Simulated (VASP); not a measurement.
# Sn, charges projected on sites: which settings are enough?

Sn, Fd-3m (no. 227), 2 atoms in the cell. PBE, site projections; PAW potentials Sn_d (PBE set). VASP 6.6.1.

Wanted: projected electrons within 0.01 e.

Projected electrons: the deviation is the largest of any single atom's charge.

POSCAR:
```
Sn
1.0
    0.0000000000      3.2333428000      3.2333428000
    3.2333428000      0.0000000000      3.2333428000
    3.2333428000      3.2333428000      0.0000000000
Sn
2
Direct
    0.7500000000      0.7500000000      0.7500000000
    0.5000000000      0.5000000000      0.5000000000
```

The series start from Cutoff ENCUT (eV): 500; k mesh: 7 × 7 × 7; PREC: Accurate. Each series keeps the choices made before it, and each single choice may use up half of a tolerance. Times cover all steps of a run.

## Cutoff ENCUT (eV)

| Cutoff ENCUT (eV) | Projected electrons, largest deviation (e) | Time (s) |
|---|---|---|
| 250 | 0.009 | 6.0 |
| 300 | 0.005 | 8.1 |
| 350 | 0.001 | 8.1 |
| 400 | 0.000 | 9.5 |
| 500 | 0.000 | 14 |
| 600 | 0.000 | 18 |
| 750 (reference) | 0.000 | 21 |

Chosen: 300, the loosest value from which every tighter one stays within half of the tolerance.

## k mesh

| k mesh | Projected electrons, largest deviation (e) | Time (s) |
|---|---|---|
| 3 × 3 × 3 | 0.022 | 4.2 |
| 4 × 4 × 4 | 0.007 | 5.1 |
| 5 × 5 × 5 | 0.003 | 5.6 |
| 7 × 7 × 7 | 0.002 | 8.1 |
| 8 × 8 × 8 | 0.000 | 10 |
| 10 × 10 × 10 (reference) | 0.000 | 13 |

Chosen: 5 × 5 × 5.

## PREC

| PREC | Projected electrons, largest deviation (e) | Time (s) |
|---|---|---|
| Accurate | 0.000 | 5.6 |
| Normal | 0.001 | 3.7 |
| Single | 0.001 | 4.6 |

Chosen: Accurate; Normal would be accurate enough too and is faster here.

## All choices together

| Input | Projected electrons, largest deviation (e) | Time (s) |
|---|---|---|
| program defaults, k points 0.5 per Å apart (naive) | 0.009 | 2.4 |
| chosen settings | 0.003 | 5.6 |
| reference settings throughout | 0.000 | 43 |

The tolerance is met.

## The input

INCAR.step1:
```
ALGO = Normal
EDIFF = 1E-6
ENCUT = 300
GGA = PE
ISMEAR = 0
KPAR = 2
LASPH = True
LCHARG = False
LREAL = False
LWAVE = True
NBANDS = 21
NELM = 120
PREC = Accurate
SIGMA = 0.05
```

INCAR.step2, as INCAR.step1 but for:
```
- ALGO = Normal
- LWAVE = True
- NELM = 120
+ ALGO = None
+ ISTART = 1
+ LORBIT = 11
+ LWAVE = False
+ NELM = 1
```

INCAR.step3, as INCAR.step2 but for:
```
- LORBIT = 11
+ LORBIT = 1
+ RWIGS = 1.390
```

KPOINTS:
```
Automatic mesh
0
Gamma
  5 5 5
  0 0 0
```

Commands (each step's output is kept before the next begins):
```
cat potpaw_PBE.64/Sn_d/POTCAR > POTCAR
cp INCAR.step1 INCAR
mpirun -np 2 vasp_std > vasp.out
cp INCAR.step2 INCAR
mpirun -np 2 vasp_std > vasp.out
cp INCAR.step3 INCAR
mpirun -np 2 vasp_std > vasp.out
```

The naive input happens to agree within the tolerance here, in 2.4 s.

Limits: no moments are computed without spin; projected charges hang on the spheres or projectors and don't add up to the electrons in the cell.

The chosen input took VASP 6.6.1 5.6 s on 2 cores (AMD EPYC 9R45 (Zen 5)), a shared host.
